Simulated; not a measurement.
The calculation used DFT PBE, scalar-relativistic, plane waves, PAW. All cells share a 420 eV cutoff and Γ-centred k meshes spaced about 0.3 Å⁻¹ or finer (0.25 for metals, 2π included). No spin polarisation.

Temperature and zero-point effects are left out.

Two forms of BeZn₃Te₄ were relaxed alike.

A.

```
CELL_PARAMETERS angstrom
2.14081 1.23600 14.00253
-2.14081 1.23600 14.00253
0.00000 -2.47199 14.00253
ATOMIC_POSITIONS crystal
Be 0.00022 0.00022 0.00022
Zn 0.74765 0.74765 0.74765
Zn 0.25273 0.25273 0.25273
Zn 0.50012 0.50012 0.50012
Te 0.05848 0.05848 0.05848
Te 0.81098 0.81098 0.81098
Te 0.31632 0.31632 0.31632
Te 0.56350 0.56350 0.56350
```

B.

```
CELL_PARAMETERS angstrom
4.26890 0.00000 0.00000
-2.13445 3.69697 0.00000
0.00000 0.00000 14.08962
ATOMIC_POSITIONS crystal
Be 0.00000 0.00000 0.24832
Zn 0.00000 0.00000 0.74803
Zn 0.33333 0.66667 0.00493
Zn 0.33333 0.66667 0.49052
Te 0.00000 0.00000 0.07347
Te 0.00000 0.00000 0.55883
Te 0.33333 0.66667 0.30076
Te 0.33333 0.66667 0.81595
```

Problem. Which would you expect to be lower, and how large is the difference?

Solution. A is lower, by 7 meV/atom. A has Be and Zn ordered on zinc blende sites, space group R3m (No. 160), 27.8 Å³/atom and a gap of 1.45 eV on its mesh; B has Be and Zn ordered on wurtzite sites, space group P3m1 (No. 156), 27.8 Å³/atom and a gap of 1.44 eV. Counting Te atoms around Be and Zn (those within 1.25 times the shortest such distance or 1.15 times the sum of covalent radii, 1.27 where that leaves under three), A and B both have Be 4, Zn 4. Both come from trial cells of a structure search, whose lowest cell (I-42m, 27.6 Å³/atom) lies 18 meV/atom below the lower of the two.

These runs have no spin–orbit coupling, which can matter for Te. Kohn–Sham gaps at this level usually fall short of measured ones. The missing spin–orbit coupling can work the other way here. Cells relaxed within their symmetry can be saddle points. Some candidate types were left out of the draw beforehand, so a known form may be missing.

Run times: 3 of the runs behind this (PBE cell relaxation; inputs of 8 atoms) took 54 to 91 s of wall time each, on one thread of Intel Xeon 6975P-C (Granite Rapids). Launch command: `dft run input.yaml --threads 1 --pin off --max-ram 2560MiB --backend cpu --events-out ev --progress --plain --runs-dir out`. The hosts were shared, and the program was a development build.
